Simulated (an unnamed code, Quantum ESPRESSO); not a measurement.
# Charging 1T-GeCl2, 1 layer, part 2 of 5

Aim: potential against charge for 1T-GeCl2, 1 layer facing a metal electrode, and the capacitance that follows.

Quantum ESPRESSO 7.5; plane-wave DFT, PBE, GBRV ultrasoft pseudopotentials; geometry by the unnamed code with PAW datasets.

So far: The structure; Geometry from the unnamed code.

## 3. Ground state: charge -0.024 e

ESM with bc3 puts vacuum below and a metal electrode at the cell's upper end, z = c/2, which holds the counter charge and sets the zero of potential. tot_charge counts missing electrons, so a negative value adds electrons. The energies and forces that the log prints for charged cells are not used here.

Level of this step: plane-wave DFT, PBE, GBRV ultrasoft pseudopotentials (Quantum ESPRESSO 7.5).

File q0.in:

```
&control
  prefix = 'q0'
  outdir = './out'
  pseudo_dir = './pseudo'
  calculation = 'scf'
  tprnfor = .true.
/
&system
  ibrav = 0
  nat = 3
  ntyp = 2
  ecutwfc = 40
  ecutrho = 200
  occupations = 'smearing'
  smearing = 'fd'
  degauss = 0.004
  assume_isolated = 'esm'
  esm_bc = 'bc3'
  tot_charge = -0.024
/
&electrons
  conv_thr = 1e-08
  mixing_beta = 0.4
  electron_maxstep = 120
  mixing_mode = 'local-TF'
/
ATOMIC_SPECIES
  Cl  35.4500  cl_pbe_v1.4.uspp.F.UPF
  Ge  72.6300  ge_pbe_v1.4.uspp.F.UPF
CELL_PARAMETERS angstrom
  3.93863104094506 -0.00000000000000 0.00000000000000
  -1.96931552047253 3.41095453759237 -0.00000000000000
  0.00000000000000 -0.00000000000000 18.58830051540000
ATOMIC_POSITIONS crystal
  Cl  0.666666666667 0.333333333333 0.082277051391
  Ge  0.000000000000 0.000000000000 0.161392060352
  Cl  0.333333333333 0.666666666667 0.240506626172
K_POINTS automatic
  36 36 1 0 0 0
```

Launch:

```sh
OMP_NUM_THREADS=1 mpirun -n 4 pw.x -nk 4 -in q0.in > q0.out
```

The program printed:

```text
Program PWSCF v.7.5 starts
[citation notice left out]

     Parallel version (MPI & OpenMP), running on       4 processor cores
     Number of MPI processes:                 4
     Threads/MPI process:                     1

     MPI processes distributed on     1 nodes
[...]
Current dimensions of program PWSCF are:
     Max number of different atomic species (ntypx) = 10
     Max number of k-points (npk) =  40000
     Max angular momentum in pseudopotentials (lmaxx) =  4
     Message from routine setup:
     using ibrav=0 with symmetry is DISCOURAGED, use correct ibrav instead

     K-points division:     npool     =       4
     Subspace diagonalization in iterative solution of the eigenvalue problem:
     a serial algorithm will be used

     G-vector sticks info
     --------------------
     sticks:   dense  smooth     PW     G-vecs:    dense   smooth      PW
     Sum         757     595    187                80499    57387    9335

     Using Slab Decomposition

     bravais-lattice index     =            0
     lattice parameter (alat)  =       7.4429  a.u.
     unit-cell volume          =    1685.2235 (a.u.)^3
     number of atoms/cell      =            3
     number of atomic types    =            2
     number of electrons       =        28.02
     number of Kohn-Sham states=           18
     kinetic-energy cutoff     =      40.0000  Ry
     charge density cutoff     =     200.0000  Ry
     scf convergence threshold =      1.0E-08
     mixing beta               =       0.4000
     number of iterations used =            8  local-TF  mixing
     Exchange-correlation=  SLA  PW   PBX  PBC
                           (   1   4   3   4   0   0   0)

     Effective Screening Medium Method
     =================================
     Boundary Conditions: Vacuum-Slab-Metal
     total charge in unit cell        =  -0.0240
     grid points for fit at edges     =        4

     celldm(1)=   7.442934  celldm(2)=   0.000000  celldm(3)=   0.000000
     celldm(4)=   0.000000  celldm(5)=   0.000000  celldm(6)=   0.000000

     crystal axes: (cart. coord. in units of alat)
               a(1) = (   1.000000  -0.000000   0.000000 )
               a(2) = (  -0.500000   0.866025  -0.000000 )
               a(3) = (   0.000000  -0.000000   4.719483 )

     reciprocal axes: (cart. coord. in units 2 pi/alat)
               b(1) = (  1.000000  0.577350  0.000000 )
               b(2) = (  0.000000  1.154701  0.000000 )
               b(3) = (  0.000000  0.000000  0.211888 )

     PseudoPot. # 1 for Cl read from file:
     ./pseudo/cl_pbe_v1.4.uspp.F.UPF
     Pseudo is Ultrasoft + core correction, Zval =  7.0
     Generated by new atomic code, or converted to UPF format
     Using radial grid of  909 points,  6 beta functions with:
                l(1) =   0
                l(2) =   0
                l(3) =   1
                l(4) =   1
                l(5) =   2
                l(6) =   2
     Q(r) pseudized with  8 coefficients,  rinner =    1.300   1.300   1.300
                                                       1.300   1.300

     PseudoPot. # 2 for Ge read from file:
     ./pseudo/ge_pbe_v1.4.uspp.F.UPF
     Pseudo is Ultrasoft + core correction, Zval = 14.0
     Generated by new atomic code, or converted to UPF format
     Using radial grid of  873 points,  6 beta functions with:
                l(1) =   0
                l(2) =   0
                l(3) =   1
                l(4) =   1
                l(5) =   2
                l(6) =   2
     Q(r) pseudized with  8 coefficients,  rinner =    1.400   1.400   1.400
                                                       1.400   1.400

     atomic species   valence    mass     pseudopotential
     Cl                7.00    35.45000     Cl( 1.00)
     Ge               14.00    72.63000     Ge( 1.00)

      6 Sym. Ops. (no inversion) found

   Cartesian axes

     site n.     atom                  positions (alat units)
         1        Cl     tau(   1) = (   0.5000000   0.2886751   0.3883051  )
         2        Ge     tau(   2) = (   0.0000000   0.0000000   0.7616870  )
         3        Cl     tau(   3) = (  -0.0000000   0.5773503   1.1350668  )

     number of k points=   127  Fermi-Dirac smearing, width (Ry)=  0.0040

     Number of k-points >= 100: set verbosity='high' to print them.

     Dense  grid:    80499 G-vectors     FFT dimensions: (  36,  36, 160)

     Smooth grid:    57387 G-vectors     FFT dimensions: (  30,  30, 144)

     Initial potential from superposition of free atoms

     starting charge      27.9991, renormalised to      28.0240

     negative rho (up, down):  2.919E-02 0.000E+00
     Starting wfcs are   17 randomized atomic wfcs +    1 random wfcs

     Self-consistent Calculation

     iteration #  1     ecut=    40.00 Ry     beta= 0.40
     Davidson diagonalization with overlap
     c_bands:  1 eigenvalues not converged
     c_bands:  1 eigenvalues not converged
     ethr =  1.00E-02,  avg # of iterations = 17.9

     Threshold (ethr) on eigenvalues was too large:
     Diagonalizing with lowered threshold

     Davidson diagonalization with overlap
     ethr =  5.92E-04,  avg # of iterations =  4.0

     negative rho (up, down):  3.108E-02 0.000E+00

     total energy              =    -280.39780348 Ry
     estimated scf accuracy    <       0.15714652 Ry

     iteration #  2     ecut=    40.00 Ry     beta= 0.40
[...]
negative rho (up, down):  3.709E-02 0.000E+00

[...]
total energy              =    -280.36207651 Ry
     estimated scf accuracy    <       0.08403940 Ry

     iteration #  3     ecut=    40.00 Ry     beta= 0.40
[...]
c_bands:  1 eigenvalues not converged
     c_bands:  1 eigenvalues not converged
     c_bands:  1 eigenvalues not converged
     c_bands:  1 eigenvalues not converged
     c_bands:  1 eigenvalues not converged
     c_bands:  1 eigenvalues not converged
     c_bands:  1 eigenvalues not converged
     c_bands:  1 eigenvalues not converged
     c_bands:  1 eigenvalues not converged
     c_bands:  1 eigenvalues not converged
     c_bands:  1 eigenvalues not converged
[...]
negative rho (up, down):  3.462E-02 0.000E+00

[...]
total energy              =    -280.39968682 Ry
[...]
c_bands:  1 eigenvalues not converged
     c_bands:  2 eigenvalues not converged
     c_bands:  1 eigenvalues not converged
     c_bands:  1 eigenvalues not converged
     c_bands:  1 eigenvalues not converged
     c_bands:  1 eigenvalues not converged
     c_bands:  1 eigenvalues not converged
     c_bands:  1 eigenvalues not converged
     c_bands:  1 eigenvalues not converged
     c_bands:  1 eigenvalues not converged
     c_bands:  1 eigenvalues not converged
     c_bands:  1 eigenvalues not converged
     c_bands:  1 eigenvalues not converged
     c_bands:  1 eigenvalues not converged
     c_bands:  1 eigenvalues not converged
     c_bands:  1 eigenvalues not converged
     c_bands:  1 eigenvalues not converged
     c_bands:  1 eigenvalues not converged
     c_bands:  1 eigenvalues not converged
[...]
negative rho (up, down):  3.249E-02 0.000E+00

[...]
total energy              =    -280.40843468 Ry
     estimated scf accuracy    <       0.00166088 Ry

     iteration #  8     ecut=    40.00 Ry     beta= 0.40
[...]
c_bands:  1 eigenvalues not converged
     c_bands:  1 eigenvalues not converged
     c_bands:  1 eigenvalues not converged
[...]
negative rho (up, down):  3.251E-02 0.000E+00

[...]
total energy              =    -280.40840464 Ry
     estimated scf accuracy    <       0.00066239 Ry

     iteration #  9     ecut=    40.00 Ry     beta= 0.40
[...]
c_bands:  1 eigenvalues not converged
[...]
negative rho (up, down):  3.193E-02 0.000E+00

[...]
total energy              =    -280.40893458 Ry
     estimated scf accuracy    <       0.00021806 Ry

     iteration # 10     ecut=    40.00 Ry     beta= 0.40
[...]
c_bands:  1 eigenvalues not converged
[...]
negative rho (up, down):  3.141E-02 0.000E+00

[...]
total energy              =    -280.40914975 Ry
     estimated scf accuracy    <       0.00002216 Ry

     iteration # 11     ecut=    40.00 Ry     beta= 0.40
[...]
c_bands:  1 eigenvalues not converged
     c_bands:  1 eigenvalues not converged
[...]
negative rho (up, down):  3.009E-02 0.000E+00

[...]
total energy              =    -280.40922945 Ry
     estimated scf accuracy    <       0.00004973 Ry

     iteration # 12     ecut=    40.00 Ry     beta= 0.40
[...]
c_bands:  1 eigenvalues not converged
     c_bands:  1 eigenvalues not converged
[...]
negative rho (up, down):  2.894E-02 0.000E+00

[...]
total energy              =    -280.40929750 Ry
     estimated scf accuracy    <       0.00002937 Ry

     iteration # 13     ecut=    40.00 Ry     beta= 0.40
[...]
c_bands:  1 eigenvalues not converged
     c_bands:  1 eigenvalues not converged
     c_bands:  1 eigenvalues not converged
     c_bands:  1 eigenvalues not converged
     c_bands:  1 eigenvalues not converged
     c_bands:  1 eigenvalues not converged
     c_bands:  1 eigenvalues not converged
     c_bands:  1 eigenvalues not converged
     c_bands:  1 eigenvalues not converged
     c_bands:  1 eigenvalues not converged
     c_bands:  1 eigenvalues not converged
     c_bands:  1 eigenvalues not converged
     c_bands:  1 eigenvalues not converged
     c_bands:  1 eigenvalues not converged
     c_bands:  1 eigenvalues not converged
     c_bands:  1 eigenvalues not converged
[...]
negative rho (up, down):  2.897E-02 0.000E+00

[...]
total energy              =    -280.40925409 Ry
     estimated scf accuracy    <       0.00000692 Ry

     iteration # 14     ecut=    40.00 Ry     beta= 0.40
[...]
negative rho (up, down):  2.868E-02 0.000E+00

[...]
total energy              =    -280.40903012 Ry
     estimated scf accuracy    <       0.00000776 Ry

     iteration # 15     ecut=    40.00 Ry     beta= 0.40
[...]
c_bands:  1 eigenvalues not converged
[...]
negative rho (up, down):  2.843E-02 0.000E+00

[...]
total energy              =    -280.40911693 Ry
     estimated scf accuracy    <       0.00001852 Ry

     iteration # 16     ecut=    40.00 Ry     beta= 0.40
[...]
negative rho (up, down):  2.844E-02 0.000E+00

[...]
total energy              =    -280.40913753 Ry
     estimated scf accuracy    <       0.00000241 Ry

     iteration # 17     ecut=    40.00 Ry     beta= 0.40
[...]
negative rho (up, down):  2.848E-02 0.000E+00

[...]
total energy              =    -280.40915195 Ry
     estimated scf accuracy    <       0.00000174 Ry

     iteration # 18     ecut=    40.00 Ry     beta= 0.40
[...]
negative rho (up, down):  2.842E-02 0.000E+00

[...]
total energy              =    -280.40915041 Ry
     estimated scf accuracy    <       0.00000053 Ry

     iteration # 19     ecut=    40.00 Ry     beta= 0.40
[...]
negative rho (up, down):  2.842E-02 0.000E+00

[...]
total energy              =    -280.40915726 Ry
     estimated scf accuracy    <       0.00000066 Ry

     iteration # 20     ecut=    40.00 Ry     beta= 0.40
[...]
negative rho (up, down):  2.843E-02 0.000E+00

[...]
total energy              =    -280.40916344 Ry
     estimated scf accuracy    <       0.00000037 Ry

     iteration # 21     ecut=    40.00 Ry     beta= 0.40
[...]
negative rho (up, down):  2.845E-02 0.000E+00

[...]
total energy              =    -280.40916833 Ry
     estimated scf accuracy    <       0.00000016 Ry

     iteration # 22     ecut=    40.00 Ry     beta= 0.40
[...]
negative rho (up, down):  2.845E-02 0.000E+00

[...]
total energy              =    -280.40916396 Ry
     estimated scf accuracy    <       0.00000002 Ry

     iteration # 23     ecut=    40.00 Ry     beta= 0.40
[...]
negative rho (up, down):  2.844E-02 0.000E+00

[...]
End of self-consistent calculation

     Number of k-points >= 100: set verbosity='high' to print the bands.

     the Fermi energy is    -2.9946 ev

!    total energy              =    -280.40915892 Ry
     estimated scf accuracy    <          3.3E-09 Ry
     smearing contrib. (-TS)   =      -0.00014284 Ry
     internal energy E=F+TS    =    -280.40901608 Ry

     The total energy is F=E-TS. E is the sum of the following terms:
     one-electron contribution =   -4528.48353842 Ry
     hartree contribution      =    2272.40568968 Ry
     xc contribution           =     -77.00189180 Ry
     ewald contribution        =    2052.67072446 Ry

     convergence has been achieved in  23 iterations

     negative rho (up, down):  2.844E-02 0.000E+00

     Forces acting on atoms (cartesian axes, Ry/au):

     atom    1 type  1   force =     0.00000000    0.00000000    0.00138631
     atom    2 type  2   force =     0.00000000    0.00000000   -0.00298476
     atom    3 type  1   force =     0.00000000    0.00000000    0.00166056

     Total force =     0.003686     Total SCF correction =     0.000109

[...]
=------------------------------------------------------------------------------=
   JOB DONE.
=------------------------------------------------------------------------------=
[...]
```

Numbers from this step:

* Fermi energy: -2.995 eV
* vacuum line at the lower end of the cell, over the Fermi level: 4.347 eV
* slope of the potential above: -0.3220 eV/Å
* vacuum line at the upper end of the cell, over the Fermi level: 2.995 eV

Electrostatic potential energy of an electron; zero at the Fermi level. Potential energy, planar mean against z:

| z (Å) | potential energy, planar mean (eV) |
| --- | --- |
| -9.0 | 4.35 |
| -8.5 | 4.35 |
| -8.0 | 4.35 |
| -7.5 | 4.35 |
| -7.0 | 4.35 |
| -6.5 | 4.35 |
| -6.0 | 4.35 |
| -5.5 | 4.35 |
| -5.0 | 4.35 |
| -4.5 | 4.35 |
| -4.0 | 4.35 |
| -3.5 | 4.35 |
| -3.0 | 4.35 |
| -2.5 | 4.35 |
| -2.0 | 4.35 |
| -1.5 | 4.35 |
| -1.0 | 4.34 |
| -0.5 | 4.31 |
| 0.0 | 4.15 |
| 0.5 | 3.24 |
| 1.0 | -1.37 |
| 1.5 | -10.0 |
| 2.0 | -5.26 |
| 2.5 | -5.32 |
| 3.0 | -7.18 |
| 3.5 | -5.39 |
| 4.0 | -5.24 |
| 4.5 | -10.0 |
| 5.0 | -1.53 |
| 5.5 | 3.07 |
| 6.0 | 3.84 |
| 6.5 | 3.85 |
| 7.0 | 3.73 |
| 7.5 | 3.57 |
| 8.0 | 3.41 |
| 8.5 | 3.25 |
| 9.0 | 3.09 |

The run needed 23 iterations to bring the estimated error under 1e-08 Ry.

Inside the slab this potential holds the local part of the pseudopotentials, which can be repulsive at the nuclei; only its value in the vacuum has a meaning of its own.

Gauss's law asks for a slope of 180.95 q/A = -0.323 eV/Å in the gap; the run gives -0.322.

## 4. SCF with pw.x: charge -0.012 e

The charge is stepped; where the run before has converged, its density is the start.

q1.in, as its differences from the input of step 3:

```diff
@@ -1,3 +1,3 @@
 &control
-  prefix = 'q0'
+  prefix = 'q1'
   outdir = './out'
@@ -18,3 +18,3 @@
   esm_bc = 'bc3'
-  tot_charge = -0.024
+  tot_charge = -0.012
 /
@@ -25,2 +25,3 @@
   mixing_mode = 'local-TF'
+  startingpot = 'file'
 /
```

Launch:

```sh
cp -r out/q0.save out/q1.save
OMP_NUM_THREADS=1 mpirun -n 4 pw.x -nk 4 -in q1.in > q1.out
```

The program printed:

```text
[banner, memory and clock lines left out]
Program PWSCF v.7.5 starts
[...]
Message from routine setup:
[...]
number of electrons       =        28.01
     number of Kohn-Sham states=           18
     kinetic-energy cutoff     =      40.0000  Ry
     charge density cutoff     =     200.0000  Ry
[...]
number of k points=   127  Fermi-Dirac smearing, width (Ry)=  0.0040
[...]
Dense  grid:    80499 G-vectors     FFT dimensions: (  36,  36, 160)
[...]
The initial density is read from file :
[...]
negative rho (up, down):  2.842E-02 0.000E+00
     Starting wfcs are   17 randomized atomic wfcs +    1 random wfcs
[...]
negative rho (up, down):  2.849E-02 0.000E+00
[...]
estimated scf accuracy    <       0.00195032 Ry
[...]
negative rho (up, down):  2.870E-02 0.000E+00
[...]
estimated scf accuracy    <       0.00114873 Ry
[...]
negative rho (up, down):  2.861E-02 0.000E+00
[...]
estimated scf accuracy    <       0.00010595 Ry
[...]
negative rho (up, down):  2.856E-02 0.000E+00
[...]
estimated scf accuracy    <       0.00006668 Ry
[...]
negative rho (up, down):  2.834E-02 0.000E+00
[...]
estimated scf accuracy    <       0.00003859 Ry
[...]
negative rho (up, down):  2.837E-02 0.000E+00
[...]
estimated scf accuracy    <       0.00001654 Ry
[...]
negative rho (up, down):  2.839E-02 0.000E+00
[...]
estimated scf accuracy    <       0.00000663 Ry
[...]
negative rho (up, down):  2.840E-02 0.000E+00
[...]
estimated scf accuracy    <       0.00000244 Ry
[...]
negative rho (up, down):  2.839E-02 0.000E+00
[...]
estimated scf accuracy    <       0.00000037 Ry
[...]
negative rho (up, down):  2.843E-02 0.000E+00
[...]
estimated scf accuracy    <       0.00000019 Ry
[...]
negative rho (up, down):  2.843E-02 0.000E+00
[...]
estimated scf accuracy    <       0.00000022 Ry
[...]
negative rho (up, down):  2.843E-02 0.000E+00
[...]
estimated scf accuracy    <       0.00000006 Ry
[...]
negative rho (up, down):  2.842E-02 0.000E+00
[...]
estimated scf accuracy    <       0.00000001 Ry
[...]
negative rho (up, down):  2.843E-02 0.000E+00
[...]
the Fermi energy is    -3.7253 ev
!    total energy              =    -280.40618745 Ry
     estimated scf accuracy    <          8.9E-09 Ry
     smearing contrib. (-TS)   =      -0.00010195 Ry
     internal energy E=F+TS    =    -280.40608550 Ry
[...]
one-electron contribution =   -4527.11567383 Ry
     hartree contribution      =    2271.03453344 Ry
     xc contribution           =     -76.99566956 Ry
     ewald contribution        =    2052.67072446 Ry
     convergence has been achieved in  14 iterations
     negative rho (up, down):  2.843E-02 0.000E+00
[...]
Total force =     0.001640     Total SCF correction =     0.000390
[...]
```

Read from the output:

```
Fermi energy                                                   : -3.725 eV
vacuum line at the lower end of the cell, over the Fermi level : 4.405 eV
slope of the potential above                                   : -0.1609 eV/Å
vacuum line at the upper end of the cell, over the Fermi level : 3.726 eV
```

The electrode's potential over the Fermi level goes from 2.995 to 3.726 eV, the far face's from 4.347 to 4.405 eV.

(Part 2 of 5 ends here.)

[Logs are printed without paths, hosts, clocks, repeated set-up lines and the standing remarks that a program may print on its own settings, such as how far it seeks lower states.]

[Hosts, paths, dates, database ids (printed as entryN), source tags and the programs' standing remarks are cut or masked in the printed files.]

[Maps of the electrostatic potential energy from the unnamed code leave out the sawtooth potential of an applied field or a dipole correction, so their vacuum need not be flat; planar profiles and work functions include it.]
